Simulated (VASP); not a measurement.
# C₂H₆: training a force field on the fly

C₂H₆, molecule in box, 8 atoms in the cell. PBE, machine-learned force field trained on the fly; PAW potentials C, H (PBE set).

## Input

INCAR.step1:
```
PREC = Normal ; ENCUT = 400
EDIFF = 1E-5 ; LREAL = F
ALGO = Fast ; NELMIN = 4
NELM = 100 ; ISYM = 0
ISMEAR = 0 ; SIGMA = 0.05
LWAVE = F ; LCHARG = F
IBRION = 0 ; ISIF = 2
TEBEG = 300 ; POTIM = 0.7
RANDOM_SEED = 848538 0 0 ; MDALGO = 1
ANDERSEN_PROB = 0.1 ; NSW = 160
ML_LMLFF = T ; ML_MODE = train
ML_CTIFOR = 1E-6 ; ML_WTSIF = 1E-10
ML_NMDINT = 1 ; ML_ICRITERIA = 0
```

INCAR.step2:
```
PREC = Normal ; ENCUT = 400
EDIFF = 1E-5 ; LREAL = F
ALGO = Fast ; NELMIN = 4
NELM = 100 ; ISYM = 0
ISMEAR = 0 ; SIGMA = 0.05
LWAVE = F ; LCHARG = F
IBRION = 0 ; ISIF = 2
TEBEG = 180 ; POTIM = 0.7
RANDOM_SEED = 899365 0 0 ; MDALGO = 3
LANGEVIN_GAMMA = 10 10 ; NSW = 2000
TEEND = 375 ; ML_LMLFF = T
ML_MODE = train ; ML_CTIFOR = 0.02
ML_WTSIF = 1E-10 ; ML_NMDINT = 2
```

INCAR.step3:
```
PREC = Normal ; ENCUT = 400
EDIFF = 1E-5 ; LREAL = F
ALGO = Fast ; NELMIN = 4
NELM = 100 ; ISYM = 0
ISMEAR = 0 ; SIGMA = 0.05
LWAVE = F ; LCHARG = F
ML_LMLFF = T ; ML_MODE = refit
ML_WTSIF = 1E-10
```

INCAR.step4:
```
PREC = Normal ; ENCUT = 400
ISYM = 0 ; ISMEAR = 0
SIGMA = 0.05 ; LWAVE = F
LCHARG = F ; ML_LMLFF = T
ML_MODE = run ; NWRITE = 2
IBRION = -1 ; NSW = 0
```

INCAR.step5:
```
PREC = Normal ; ENCUT = 400
EDIFF = 1E-5 ; LREAL = F
ALGO = Fast ; NELMIN = 4
NELM = 100 ; ISYM = 0
ISMEAR = 0 ; SIGMA = 0.05
LWAVE = F ; LCHARG = F
```

INCAR.step6:
```
PREC = Normal ; ENCUT = 400
ISYM = 0 ; ISMEAR = 0
SIGMA = 0.05 ; LWAVE = F
LCHARG = F ; ML_LMLFF = T
ML_MODE = run ; NWRITE = 0
IBRION = 2 ; NSW = 300
EDIFFG = -2E-4 ; ISIF = 2
```

KPOINTS:
```
k-points
0
Gamma
  1 1 1
```

POSCAR.step1:
```
H3C
1.0
    9.0000000000      0.0000000000      0.0000000000
    0.0000000000      8.5000000000      0.0000000000
    0.0000000000      0.0000000000      9.0000000000
C H
2 6
Direct
    0.4636888900      0.5155470600      0.4252777800
    0.5363111100      0.4844411800      0.5747222200
    0.5078333300      0.4376882400      0.3393444500
    0.3436555500      0.4969705900      0.4301111100
    0.4823777800      0.6364882400      0.3886222200
    0.4921777800      0.5623000000      0.6606555500
    0.6563444500      0.5030058900      0.5698777800
    0.5176111100      0.3635117600      0.6113888900
```

Commands (each step's output is kept before the next begins):
```
cat potpaw_PBE.64/C/POTCAR potpaw_PBE.64/H/POTCAR > POTCAR
cp INCAR.step1 INCAR
cp POSCAR.step1 POSCAR
mpirun -np 4 vasp_gam > vasp.out
cp ML_ABN ../ML_AB
cp CONTCAR POSCAR
cp ../ML_AB ML_AB
cp INCAR.step2 INCAR
mpirun -np 4 vasp_gam > vasp.out
cp ML_ABN ../ML_AB
cp CONTCAR POSCAR
cp ../ML_AB ML_AB
cp INCAR.step3 INCAR
mpirun -np 4 vasp_gam > vasp.out
cp ML_FFN ../ML_FF
cp ../ML_FF ML_FF
rm ML_AB
cp INCAR.step4 INCAR
mpirun -np 4 vasp_gam > vasp.out
cp INCAR.step5 INCAR
mpirun -np 4 vasp_gam > vasp.out
cp INCAR.step6 INCAR
cp POSCAR.step1 POSCAR
mpirun -np 4 vasp_gam > vasp.out
cp CONTCAR ../POSCAR.min
cp CONTCAR POSCAR
cp INCAR.step5 INCAR
mpirun -np 4 vasp_gam > vasp.out
cp INCAR.step4 INCAR
mpirun -np 4 vasp_gam > vasp.out
```

## Result

- Force error of the fit (eV/Å): 0.007
- Energy error of the fit (eV/atom): 0.0001
- DFT steps: 160

The training runs are MD at 180 to 375 K, 1.5 ps in all.

Between the last frame of the training run and the structure relaxed on the force field, the force field gives 0.378 eV and DFT 0.371 eV.

ML_LOGFILE.step1:
```
# STATUS This line describes the overall status of each step.
# STATUS
# STATUS nstep ..... MD time step or input structure counter
# STATUS state ..... One-word description of step action
# STATUS             - "accurate"  (1) : Errors are low, force field is used
# STATUS             - "threshold" (2) : Errors exceeded threshold, structure is sampled from ab initio
# STATUS             - "learning"  (3) : Stored configurations are used for training force field
# STATUS             - "critical"  (4) : Errors are high, ab initio sampling and learning is enforced
# STATUS             - "predict"   (5) : Force field is used in prediction mode only, no error checking
# STATUS             - "predfast"  (6) : Prediction mode only, no error checking, no error estimates
# STATUS             - "interval"  (7) : Errors exceeded threshold, but too close to last sampling (ML_NMDINT)
# STATUS is ........ Integer representation of above one-word description (integer in parenthesis)
# STATUS doabin .... Perform ab initio calculation (T/F)
# STATUS iff ....... Force field available (T/F, False after startup hints to possible convergence problems)
[... 34 lines left out ...]
BEEF                  157   4.61626900E-06   5.46989449E-03   2.34535712E-03   1.00000000E-06   7.22114297E-02   4.16973147E-02
BEEF                  158   4.36334953E-06   5.47706321E-03   2.27403300E-03   1.00000000E-06   7.33369501E-02   4.22053475E-02
BEEF                  159   4.12693976E-06   5.52199284E-03   2.24070145E-03   1.00000000E-06   7.46256711E-02   4.28792607E-02
BEEF                  160   3.94770984E-06   5.18304229E-03   2.16992337E-03   1.00000000E-06   7.49318187E-02   4.28465506E-02
ERR                   157   1.69603856E-04   1.71775268E-02   1.30032153E+00
ERR                   158   1.73384449E-04   1.73666737E-02   1.30888186E+00
ERR                   159   1.72767073E-04   1.73787906E-02   1.29889707E+00
ERR                   160   1.73759706E-04   1.74029131E-02   1.30314390E+00
```

ML_LOGFILE.step2:
```
# STATUS This line describes the overall status of each step.
# STATUS
# STATUS nstep ..... MD time step or input structure counter
# STATUS state ..... One-word description of step action
# STATUS             - "accurate"  (1) : Errors are low, force field is used
# STATUS             - "threshold" (2) : Errors exceeded threshold, structure is sampled from ab initio
# STATUS             - "learning"  (3) : Stored configurations are used for training force field
# STATUS             - "critical"  (4) : Errors are high, ab initio sampling and learning is enforced
# STATUS             - "predict"   (5) : Force field is used in prediction mode only, no error checking
# STATUS             - "predfast"  (6) : Prediction mode only, no error checking, no error estimates
# STATUS             - "interval"  (7) : Errors exceeded threshold, but too close to last sampling (ML_NMDINT)
# STATUS is ........ Integer representation of above one-word description (integer in parenthesis)
# STATUS doabin .... Perform ab initio calculation (T/F)
# STATUS iff ....... Force field available (T/F, False after startup hints to possible convergence problems)
[... 28 lines left out ...]
STATUS               1999  accurate  1      F      T      1999      1999
STATUS               2000  accurate  1      F      T      2000      2000
SPRSC                   0       160       160 C         61        61 H        148       145
BEEF                 1997   9.21446720E-06   6.35472865E-03   2.89730549E-03   2.00000000E-02   8.35920842E-02   4.54009729E-02
BEEF                 1998   9.70767346E-06   7.29743024E-03   3.22551336E-03   2.00000000E-02   8.28674696E-02   4.53120328E-02
BEEF                 1999   9.97601884E-06   8.08103127E-03   3.41631039E-03   2.00000000E-02   8.23749606E-02   4.51505529E-02
BEEF                 2000   1.00365555E-05   8.75814150E-03   3.52484309E-03   2.00000000E-02   8.23694978E-02   4.50530855E-02
ERR                     0   1.72524428E-04   1.73671019E-02   1.30687680E+00
```

ML_LOGFILE.step3:
```
# STATUS This line describes the overall status of each step.
# STATUS
# STATUS nstep ..... MD time step or input structure counter
# STATUS state ..... One-word description of step action
# STATUS             - "accurate"  (1) : Errors are low, force field is used
# STATUS             - "threshold" (2) : Errors exceeded threshold, structure is sampled from ab initio
# STATUS             - "learning"  (3) : Stored configurations are used for training force field
# STATUS             - "critical"  (4) : Errors are high, ab initio sampling and learning is enforced
# STATUS             - "predict"   (5) : Force field is used in prediction mode only, no error checking
# STATUS             - "predfast"  (6) : Prediction mode only, no error checking, no error estimates
# STATUS             - "interval"  (7) : Errors exceeded threshold, but too close to last sampling (ML_NMDINT)
# STATUS is ........ Integer representation of above one-word description (integer in parenthesis)
# STATUS doabin .... Perform ab initio calculation (T/F)
# STATUS iff ....... Force field available (T/F, False after startup hints to possible convergence problems)
[... 19 lines left out ...]
# BEEF bee_max_stress ... Bayesian error estimate of stresses (max) (kB)
# BEEF bee_ave_stress ... Bayesian error estimate of stresses (average) (kB)
# BEEF              nstep       bee_energy    bee_max_force    bee_ave_force        threshold   bee_max_stress   bee_ave_stress
# BEEF                  2                3                4                5                6                7                8
# SPRSC This line shows the results of sparsification regarding the number
# SPRSC of reference structures and local reference configurations.
# SPRSC
STATUS                  0  learning  3      T      F         0         0
STATUS                  1  accurate  1      F      T         1         1
SPRSC                   0       160       160 C         61        61 H        145       145
ERR                     0   7.23160747E-05   7.47451872E-03   1.27885786E+00
```

Limits: the nuclei move classically.

VASP 6.6.1 took 347 s on 4 cores (Intel Xeon Platinum 8559C (Emerald Rapids)), a shared host.
